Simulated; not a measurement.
# SiGe: the cost of one run

Computed with an electronic-structure code (reference: DFT, PBE, plane waves, PAW, unless a step's input says otherwise).

1 further run of the same task is left out (it didn't finish).

## (1) Starting point

The structure is hexagonal, space group P6_3/mmc (No. 194). The conventional cell has a = 4.181 Å, b = 4.181 Å, c = 5.521 Å, α = 90.00°, β = 90.00°, γ = 120.00°. Ge (site symmetry -6m2) has 5 Si at 2.41 to 2.76 Å as nearest neighbours. Si (site symmetry -6m2) is surrounded by 5 Ge at 2.41 to 2.76 Å.

Structure file:

```
Ge Si
1.0
     4.18126    0.00000    0.00000
    -2.09063    3.62108    0.00000
     0.00000    0.00000    5.52070
Ge Si
2 2
Direct
  0.33333 0.66667 0.25000
  0.66667 0.33333 0.75000
  0.66667 0.33333 0.25000
  0.33333 0.66667 0.75000
```

## (2) Baseline

File input.yaml:

```yaml
crystal:
  lattice:
    - [4.1812584869, 0.0, 0.0]
    - [-2.0906292435, 3.6210760695, 0.0]
    - [0.0, 0.0, 5.5207042643]
  atoms:
    - { symbol: Ge, position: [0.3333333333, 0.6666666667, 0.25] }
    - { symbol: Ge, position: [0.6666666667, 0.3333333333, 0.75] }
    - { symbol: Si, position: [0.6666666667, 0.3333333333, 0.25] }
    - { symbol: Si, position: [0.3333333333, 0.6666666667, 0.75] }
kpoints:
  mp_grid: { grid: [6, 6, 4] }
hamiltonian:
  xc: pbe
scf:
  occupations: { method: fermi_dirac, width: 0.02 }
  n_extra_bands: 5
output:
  forces: true
  stress: true
  eigenvalues: true
  write_density: true
  write_potential: true
  elf: true
  volumetric_format: npy
```

Command:

```
$ dft run input.yaml --threads 4 --pin off --max-ram 3686MiB --backend cpu --events-out ev --progress --plain --runs-dir out
```

**Question.** How long does this run take on 4 threads of Arm Neoverse N1, shared host, and how much memory does it need?

About 2 s, with a peak of 0.39 GiB.
